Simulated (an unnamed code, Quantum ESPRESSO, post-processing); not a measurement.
# Gate doping of honeycomb SiC, 1 layer, part 5 of 7

Aim: where the induced charge goes and how the bands change when honeycomb SiC, 1 layer is doped by a gate.

Quantum ESPRESSO 7.5; plane-wave DFT, PBE, GBRV ultrasoft pseudopotentials; geometry by the unnamed code with PAW datasets.

So far. Step 7 (Ground state: charge -0.0166 e against a gate): The run needed 10 iterations to bring the estimated error under 1e-07 Ry. Step 8 (Valence density): The density integrates to 8.017 electrons, as the 8.02 of the input ask.

## (14) Bands along a path: charge -0.0499 e against a gate

Contents of g2.bands.in:

```
&control
  prefix = 'g2.bands'
  outdir = './out'
  pseudo_dir = './pseudo'
  calculation = 'bands'
  tefield = .true.
  dipfield = .true.
  gate = .true.
/
&system
  ibrav = 0
  nat = 2
  ntyp = 2
  ecutwfc = 40
  ecutrho = 200
  occupations = 'smearing'
  smearing = 'fd'
  degauss = 0.004
  edir = 3
  emaxpos = 0.251636
  eopreg = 0.01
  eamp = 0.0
  zgate = 0.263636
  block = .true.
  block_1 = 0.172727
  block_2 = 0.354545
  block_height = 2.0
  tot_charge = -0.0499
  nbnd = 10
/
&electrons
  conv_thr = 1e-07
  mixing_beta = 0.4
  electron_maxstep = 120
  mixing_mode = 'local-TF'
/
ATOMIC_SPECIES
  C   12.0110  c_pbe_v1.2.uspp.F.UPF
  Si  28.0850  si_pbe_v1.uspp.F.UPF
CELL_PARAMETERS angstrom
  3.09662402706188 0.00000000000000 -0.00000000000000
  -1.54831201353094 2.68175507340486 0.00000000000000
  -0.00000000000000 0.00000000000000 22.00000000000000
ATOMIC_POSITIONS crystal
  C   0.666666666667 0.333333333333 0.500000495141
  Si  0.333333333333 0.666666666667 0.499999504859
K_POINTS crystal_b
4
  0.0000000000 0.0000000000 0.0000000000 14
  0.5000000000 0.0000000000 0.0000000000 14
  0.3333333333 0.3333333333 0.0000000000 14
  0.0000000000 0.0000000000 0.0000000000 1
```

On the command line:

```console
$ cp -r out/g2.save out/g2.bands.save
$ cp out/g2.xml out/g2.bands.xml
$ OMP_NUM_THREADS=1 mpirun -n 2 pw.x -nk 2 -in g2.bands.in > g2.bands.out
```

The program printed:

```text
[banner, memory and clock lines left out]
Program PWSCF v.7.5 starts
[citation notice left out]

[...]
Message from routine setup:
[...]
bravais-lattice index     =            0
     lattice parameter (alat)  =       5.8518  a.u.
     unit-cell volume          =    1232.8972 (a.u.)^3
     number of atoms/cell      =            2
     number of atomic types    =            2
     number of electrons       =         8.05
     number of Kohn-Sham states=           10
     kinetic-energy cutoff     =      40.0000  Ry
     charge density cutoff     =     200.0000  Ry
     Exchange-correlation= SLA  PW   PBE  PBE
                           (   1   4   3   4   0   0   0)

[...]
PseudoPot. # 1 for C  read from file:
     ./pseudo/c_pbe_v1.2.uspp.F.UPF
     Pseudo is Ultrasoft + core correction, Zval =  4.0
     Generated by new atomic code, or converted to UPF format
     Using radial grid of  721 points,  4 beta functions with:
                l(1) =   0
                l(2) =   0
                l(3) =   1
                l(4) =   1
     Q(r) pseudized with  8 coefficients,  rinner =    1.100   1.100   1.100

     PseudoPot. # 2 for Si read from file:
     ./pseudo/si_pbe_v1.uspp.F.UPF
     Pseudo is Ultrasoft + core correction, Zval =  4.0
     Generated by new atomic code, or converted to UPF format
     Using radial grid of  899 points,  6 beta functions with:
                l(1) =   0
                l(2) =   0
                l(3) =   1
                l(4) =   1
                l(5) =   2
                l(6) =   2
     Q(r) pseudized with  8 coefficients,  rinner =    0.900   0.900   0.900
                                                       0.900   0.900

     atomic species   valence    mass     pseudopotential
     C                 4.00    12.01100     C ( 1.00)
     Si                4.00    28.08500     Si( 1.00)

      6 Sym. Ops. (no inversion) found

                                    s                        frac. trans.

      isym =  1     identity

 cryst.   s( 1) = (     1          0          0      )
                  (     0          1          0      )
                  (     0          0          1      )

 cart.    s( 1) = (  1.0000000  0.0000000  0.0000000 )
                  (  0.0000000  1.0000000  0.0000000 )
                  (  0.0000000  0.0000000  1.0000000 )

      isym =  2     120 deg rotation - cryst. axis [0,0,1]

 cryst.   s( 2) = (     0          1          0      )
                  (    -1         -1          0      )
                  (     0          0          1      )

 cart.    s( 2) = ( -0.5000000 -0.8660254  0.0000000 )
                  (  0.8660254 -0.5000000  0.0000000 )
                  (  0.0000000  0.0000000  1.0000000 )

      isym =  3     120 deg rotation - cryst. axis [0,0,-1]

 cryst.   s( 3) = (    -1         -1          0      )
                  (     1          0          0      )
                  (     0          0          1      )

 cart.    s( 3) = ( -0.5000000  0.8660254  0.0000000 )
                  ( -0.8660254 -0.5000000  0.0000000 )
                  (  0.0000000  0.0000000  1.0000000 )

      isym =  4     inv. 180 deg rotation - cart. axis [1,0,0]

 cryst.   s( 4) = (    -1          0          0      )
                  (     1          1          0      )
                  (     0          0          1      )

 cart.    s( 4) = ( -1.0000000  0.0000000  0.0000000 )
                  (  0.0000000  1.0000000  0.0000000 )
                  (  0.0000000  0.0000000  1.0000000 )

      isym =  5     inv. 180 deg rotation - cryst. axis [0,1,0]

 cryst.   s( 5) = (     1          1          0      )
                  (     0         -1          0      )
                  (     0          0          1      )

 cart.    s( 5) = (  0.5000000  0.8660254  0.0000000 )
                  (  0.8660254 -0.5000000  0.0000000 )
                  (  0.0000000  0.0000000  1.0000000 )

      isym =  6     inv. 180 deg rotation - cryst. axis [1,1,0]

 cryst.   s( 6) = (     0         -1          0      )
                  (    -1          0          0      )
                  (     0          0          1      )

 cart.    s( 6) = (  0.5000000 -0.8660254  0.0000000 )
                  ( -0.8660254 -0.5000000  0.0000000 )
                  (  0.0000000  0.0000000  1.0000000 )

[...]
number of k points=    43  Fermi-Dirac smearing, width (Ry)=  0.0040
[...]
Dense  grid:    58861 G-vectors     FFT dimensions: (  27,  27, 192)

     Smooth grid:    42161 G-vectors     FFT dimensions: (  24,  24, 180)

     Adding charged plate to compensate the charge of the system - add_gatefield
     see PRB 89, 245406 (2014), works only for 2D systems perpendicular to z
                                i.e. 3rd lattice vector is (0,0,c)

        prefactor of the potential in [Ha a.u.]:    -0.010572
               position of the gate within cell:     0.26364
         ion-gate + gate-gate contribution to the total energy:    -1.262048
                         gate-gate contribution:     0.003655

        Adding potential to prevent charge spilling into region of the gate
        Potential is linearly increased and decreased within the first/last eopreg of block_size
        block_size =  0.18182 in units of unit cell length
        block_height =  2.00000 in Ry

     The potential is recalculated from file :
     ./out/g2.bands.save/charge-density

     negative rho (up, down):  7.016E-04 0.000E+00

     Adding external electric field

     Computed dipole along edir(3) :
        Elec. dipole         -0.8767 Ry au,         -2.2282 Debye
        Ion. dipole          -0.8804 Ry au,         -2.2378 Debye
        Dipole               -0.3680 Ry au,         -0.9354 Debye
        Dipole field         -0.0038 Ry au,

        Potential amp.        0.3088 Ry
        Total length         41.1582 bohr

     Starting wfcs are    8 randomized atomic wfcs +    2 random wfcs

     Band Structure Calculation
     Davidson diagonalization with overlap

     Computing kpt #:     1  of    22 on this pool

     Computing kpt #:     2  of    22 on this pool

     Computing kpt #:     3  of    22 on this pool

     Computing kpt #:     4  of    22 on this pool

     Computing kpt #:     5  of    22 on this pool

     Computing kpt #:     6  of    22 on this pool

     Computing kpt #:     7  of    22 on this pool

     Computing kpt #:     8  of    22 on this pool

     Computing kpt #:     9  of    22 on this pool

     Computing kpt #:    10  of    22 on this pool

     Computing kpt #:    11  of    22 on this pool

     Computing kpt #:    12  of    22 on this pool

     Computing kpt #:    13  of    22 on this pool

     Computing kpt #:    14  of    22 on this pool

     Computing kpt #:    15  of    22 on this pool

     Computing kpt #:    16  of    22 on this pool

     Computing kpt #:    17  of    22 on this pool

     Computing kpt #:    18  of    22 on this pool

     Computing kpt #:    19  of    22 on this pool

     Computing kpt #:    20  of    22 on this pool

     Computing kpt #:    21  of    22 on this pool
     c_bands:  1 eigenvalues not converged

     Computing kpt #:    22  of    22 on this pool

     ethr =  1.24E-09,  avg # of iterations = 81.7

     End of band structure calculation

          k = 0.0000 0.0000 0.0000 (  5213 PWs)   bands (ev):

   -16.7023  -6.8522  -4.3576  -4.3576   0.0057   1.7116   2.1328   2.8823
     3.6729   4.1848

          k = 0.0357 0.0206 0.0000 (  5213 PWs)   bands (ev):

   -16.6813  -6.8301  -4.4552  -4.3835   0.0441   1.7384   2.1584   2.9051
     3.7002   4.2120

[...]
```

Read from the output:

```
valence top, on the run's zero       : -3.068 eV
conduction bottom, on the run's zero : -0.5590 eV
gap by band count                    : 2.509 eV
```

Band numbers count within the set of bands kept for display. Electronic bands along the path, in eV, zero at the Fermi level; # counts the bands kept:

```tsv
point	#1	#2	#3	#4	#5	#6	#7
Γ	-6.29	-3.80	-3.80	0.57	2.27	2.70	3.44
halfway	-6.97	-5.24	-4.66	1.64	3.00	3.32	3.73
M	-10.34	-5.32	-3.21	0.00	1.37	5.48	6.75
halfway	-10.07	-6.73	-2.94	0.09	3.11	5.60	5.75
K	-9.72	-8.11	-2.51	0.03	4.34	4.69	6.30
halfway	-7.32	-5.51	-4.90	2.25	2.74	3.99	4.18
Γ	-6.29	-3.80	-3.80	0.57	2.27	2.70	3.44
```

The electronic bands as a text plot (rows in eV, shown from -8.0 to 4.7 only):

```
    4.4 |*****     **** **            ********   ****************
    3.9 |    ********  *             *        *     *********
    3.3 |****   *******            **          ****   *****  ****
    2.8 |************             *                ***  *********
    2.3 |*****       **         **                 ***       ****
    1.8 |          *******     *                 **   ***
    1.2 |     *****    *  *****                **        **
    0.7 |*****          ***                   *            ******
    0.2 |                  *******************
   -0.4 |
   -0.9 |
   -1.4 |
   -1.9 |
   -2.5 |                             ******
   -3.0 |                    *********      ***
   -3.5 |                 ***                  **
   -4.0 |*******       ***                       **        ******
   -4.6 |    *  *******                            *    *****
   -5.1 |     **   ************                     ****
   -5.6 |       ***            **                   **  ***
   -6.2 |******* **              *                 *    *  ******
   -6.7 |                         **           ****   **
   -7.2 |          *                **        *     **
   -7.7 |           *                 **  ****     *
         Γ                   M           K                      Γ
```

An edge by band count lies at the Fermi level or within reach of the smearing, so that band is partly filled.

Along this path the valence top lies at K and the conduction bottom at M.

## (15) Induced charge

Table of planar mean by z:

```tsv
z (Å)	planar mean (e/Å³)
5	-4.7e-8
6	-1.1e-6
7	-2.1e-5
8	7.2e-5
9	0.00181
10	0.00489
11	-5.5e-4
12	3.7e-4
13	-2.1e-5
14	-5.7e-6
15	-4.7e-7
```

Table of running integral, electrons below z by z:

```tsv
z (Å)	running integral, electrons below z (e/Å²)
6	-4.3e-7
7	-8.4e-6
8	-3.5e-5
9	7.8e-4
10	0.00465
11	0.00572
12	0.00595
13	0.00602
14	0.00601
15	0.00601
16	0.00601
17	0.00601
18	0.00601
19	0.00601
20	0.00601
21	0.00601
```

## (16) Self-consistent run: charge -0.0999 e against a gate

Contents of g3.in:

```
&control
  prefix = 'g3'
  outdir = './out'
  pseudo_dir = './pseudo'
  calculation = 'scf'
  tprnfor = .true.
  tefield = .true.
  dipfield = .true.
  gate = .true.
/
&system
  ibrav = 0
  nat = 2
  ntyp = 2
  ecutwfc = 40
  ecutrho = 200
  occupations = 'smearing'
  smearing = 'fd'
  degauss = 0.004
  edir = 3
  emaxpos = 0.251636
  eopreg = 0.01
  eamp = 0.0
  zgate = 0.263636
  block = .true.
  block_1 = 0.172727
  block_2 = 0.354545
  block_height = 2.0
  tot_charge = -0.0999
  nbnd = 10
/
&electrons
  conv_thr = 1e-07
  mixing_beta = 0.4
  electron_maxstep = 120
  mixing_mode = 'local-TF'
  startingpot = 'file'
/
ATOMIC_SPECIES
  C   12.0110  c_pbe_v1.2.uspp.F.UPF
  Si  28.0850  si_pbe_v1.uspp.F.UPF
CELL_PARAMETERS angstrom
  3.09662402706188 0.00000000000000 -0.00000000000000
  -1.54831201353094 2.68175507340486 0.00000000000000
  -0.00000000000000 0.00000000000000 22.00000000000000
ATOMIC_POSITIONS crystal
  C   0.666666666667 0.333333333333 0.500000495141
  Si  0.333333333333 0.666666666667 0.499999504859
K_POINTS automatic
  12 12 1 0 0 0
```

On the command line:

```console
$ cp -r out/g2.save out/g3.save
$ OMP_NUM_THREADS=1 mpirun -n 2 pw.x -nk 2 -in g3.in > g3.out
```

The program printed:

```text
[banner, memory and clock lines left out]
Program PWSCF v.7.5 starts
[...]
Message from routine setup:
[...]
number of electrons       =         8.10
     number of Kohn-Sham states=           10
     kinetic-energy cutoff     =      40.0000  Ry
     charge density cutoff     =     200.0000  Ry
[...]
number of k points=    19  Fermi-Dirac smearing, width (Ry)=  0.0040
[...]
Dense  grid:    58861 G-vectors     FFT dimensions: (  27,  27, 192)
[...]
The initial density is read from file :
[...]
negative rho (up, down):  7.059E-04 0.000E+00
[...]
Starting wfcs are    8 randomized atomic wfcs +    2 random wfcs
[...]
negative rho (up, down):  2.253E-03 0.000E+00
[...]
estimated scf accuracy    <       0.02597561 Ry
[...]
negative rho (up, down):  6.818E-03 0.000E+00
[...]
estimated scf accuracy    <       0.01234538 Ry
[...]
negative rho (up, down):  7.260E-03 0.000E+00
[...]
estimated scf accuracy    <       0.00083122 Ry
[...]
negative rho (up, down):  6.042E-03 0.000E+00
[...]
estimated scf accuracy    <       0.00020983 Ry
[...]
negative rho (up, down):  4.698E-03 0.000E+00
[...]
estimated scf accuracy    <       0.00013764 Ry
[...]
negative rho (up, down):  3.062E-03 0.000E+00
[...]
estimated scf accuracy    <       0.00009612 Ry
[...]
negative rho (up, down):  2.025E-03 0.000E+00
[...]
estimated scf accuracy    <       0.00006932 Ry
[...]
negative rho (up, down):  1.382E-03 0.000E+00
[...]
estimated scf accuracy    <       0.00003024 Ry
[...]
negative rho (up, down):  1.179E-03 0.000E+00
[...]
estimated scf accuracy    <       0.00000800 Ry
[...]
negative rho (up, down):  7.658E-04 0.000E+00
[...]
estimated scf accuracy    <       0.00000253 Ry
[...]
negative rho (up, down):  7.373E-04 0.000E+00
[...]
estimated scf accuracy    <       0.00000087 Ry
[...]
negative rho (up, down):  7.083E-04 0.000E+00
[...]
Total length         41.1582 bohr
[...]
estimated scf accuracy    <       0.00000011 Ry
[...]
negative rho (up, down):  6.970E-04 0.000E+00
[...]
Computed dipole along edir(3) :
[...]
Dipole               -0.7178 Ry au,         -1.8246 Debye
        Dipole field         -0.0073 Ry au,
        Potential amp.        0.6023 Ry
        Total length         41.1582 bohr
[...]
the Fermi energy is    -0.2464 ev
!    total energy              =     -23.36315754 Ry
     estimated scf accuracy    <       0.00000004 Ry
     smearing contrib. (-TS)   =      -0.00070812 Ry
     internal energy E=F+TS    =     -23.36244942 Ry
[...]
one-electron contribution =    -155.04675019 Ry
     hartree contribution      =      79.71059849 Ry
     xc contribution           =      -8.00133003 Ry
     ewald contribution        =      62.48173857 Ry
     electric field correction =       0.00525226 Ry
     gate field correction     =      -2.51195852 Ry
     convergence has been achieved in  13 iterations
     negative rho (up, down):  6.970E-04 0.000E+00
[...]
Total force =     0.009805     Total SCF correction =     0.000254
[...]
```

This step gave:

- Fermi energy: -0.2464 eV

## (17) Density by pp.x

Contents of g3.rho.in:

```
&inputpp
  prefix = 'g3'
  outdir = './out'
  filplot = 'g3.rho.dat'
  plot_num = 0
/
```

On the command line:

```console
$ OMP_NUM_THREADS=1 mpirun -n 2 pp.x -in g3.rho.in > g3.rho.out
```

Read from the output:

| Item | Value |
| --- | --- |
| electrons by integration | 8.100 e |

## (18) Electrostatic potential

Contents of g3.pot.in:

```
&inputpp
  prefix = 'g3'
  outdir = './out'
  filplot = 'g3.pot.dat'
  plot_num = 11
/
```

On the command line:

```console
$ OMP_NUM_THREADS=1 mpirun -n 2 pp.x -in g3.pot.in > g3.pot.out
```

Each curve counts from the Fermi level of its own run.

The runs together. Potential energy against z:

```tsv
z (Å)	2.0×10¹³ electrons per cm² (eV)	6.0×10¹³ electrons per cm² (eV)	1.20×10¹⁴ electrons per cm² (eV)
0	2.62	2.63	2.69
1	2.62	2.63	2.69
2	2.62	2.63	2.69
3	2.62	2.63	2.69
4	27.4	27.4	27.4
5	29.8	29.8	29.9
6	28.4	25.8	22.1
7	28.8	26.9	24.2
8	1.93	0.775	-0.803
9	2.12	1.65	1.08
10	-0.970	-1.01	-1.01
11	-23.0	-23.0	-23.0
12	-0.920	-0.903	-0.837
13	2.43	2.44	2.50
14	2.61	2.62	2.68
15	2.62	2.63	2.69
16	2.62	2.63	2.69
17	2.62	2.63	2.69
18	2.62	2.63	2.69
19	2.62	2.63	2.69
20	2.62	2.63	2.69
21	2.62	2.63	2.69
```

[end of part 5 of 7]

[Logs are printed without paths, hosts, clocks, repeated set-up lines and the standing remarks that a program may print on its own settings, such as how far it seeks lower states.]

[Hosts, paths, dates, database ids (printed as entryN), source tags and the programs' standing remarks are cut or masked in the printed files.]

[Maps of the electrostatic potential energy from the unnamed code leave out the sawtooth potential of an applied field or a dipole correction, so their vacuum need not be flat; planar profiles and work functions include it.]
